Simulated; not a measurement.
Consider a crystal of Sb₃S₂ in space group P4/mmm (No. 123), with Sb on 2e and 1b; S on 2h.

Level of theory: DFT PBE, scalar-relativistic, plane waves, PAW. Cutoff 420 eV, Γ-centred mesh, Gaussian smearing, no spin polarisation.

Energies over the elements count from the elements' standard structures at the same level, with no fitted energy shifts.

Q: Which cell and coordinates does it relax to?

A:

Space group P4/mmm (No. 123). a = 5.775 Å, b = 5.775 Å, c = 4.758 Å, α = 90.00°, β = 90.00°, γ = 90.00°
| atom | site | symmetry | x | y | z |
| --- | --- | --- | --- | --- | --- |
| Sb | 2e | mmm. | 0.5000 | 0.0000 | 0.5000 |
| Sb | 1b | 4/mmm | 0.0000 | 0.0000 | 0.5000 |
| S | 2h | 4mm | 0.5000 | 0.5000 | 0.2123 |

Sb on a site of symmetry mmm has 2 Sb at 2.89 Å and 4 S at 3.20 Å; around Sb on a site of symmetry 4/mmm lie 4 Sb at 2.89 Å; around S lie 1 S at 2.02 Å, 1 S at 2.74 Å and 4 Sb at 3.20 Å. Another local minimum with the same sites may exist.

Q: Where does its energy lie, and is it a metal?

A: The formation energy is +0.41 eV/atom. The gap on the 8×8×8 mesh of the 5-atom cell is 0 eV (a metal). The separate elements lie lower, so it is unstable against them.

The last run used Gaussian smearing of 0.10 eV. Spin–orbit coupling, which can matter for Sb, is left out. An odd number of electrons in the primitive cell allows no gap without spin; a larger cell or a magnetic state could open one. The reference form of S is held partly by dispersion forces, which this level lacks. A structure relaxed within its symmetry needn't be a true minimum. Another cell of Sb3S2 relaxed alike, in R-3m, lies 0.31 eV/atom lower, so this cell isn't the stable form at this level.

Wall-clock times with 5 atoms in the input, where recorded: PBE single point, 5 s; PBE cell relaxation (3 runs), 35 s to 6.2 min each. They ran on one thread of Arm Neoverse V2. Launch command: `dft run input.yaml --threads 1 --pin off --max-ram 2560MiB --backend cpu --events-out ev --progress --plain --runs-dir out`. This isn't a like-for-like benchmark. The hosts were shared, so the times are rough. The program was a development build.
